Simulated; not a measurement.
Tubes are rolled from the relaxed ZnS monolayer (P-6m2, bond 2.24 Å, gap on the mesh 2.55 eV), with Zn inside where it is buckled; atoms and period are relaxed, and energies count from the flat sheet.

Level of theory: DFT PBE, scalar-relativistic, plane waves, PAW.

Cutoff 420 eV, Gaussian smearing of 0.05 eV, energies at zero smearing, symmetry of each start kept, no spin polarisation.

**Question.** Order these by excess energy, lowest first.
A. (5,5)
B. (4,0)

**Answer.** A (-23.4 meV/atom), B (-11.8 meV/atom).

| start | atoms | k mesh | excess energy (meV/atom) | period (Å) | mean diameter (Å) | gap on the mesh (eV) | highest filled level or Fermi level under vacuum (eV) |
| --- | --- | --- | --- | --- | --- | --- | --- |
| (4,0) | 16 | 1×1×7 | -11.8 | 6.347 | 5.23 | 2.83 | 6.09 |
| (5,5) | 20 | 1×1×12 | -23.4 | 3.826 | 10.75 | 2.63 | 6.14 |

An odd mesh misses points on the zone edge, so a gap read on it can be too wide.

Time and hardware: 3 timed runs behind this (PBE cell relaxation; inputs of 2 to 20 atoms) needed 1.5 s to 3.7 min of wall time each, on 4 threads of AMD EPYC 9R45 (Zen 5) or Arm Neoverse V2. The hosts were shared, so the times are rough. The program was a development build.
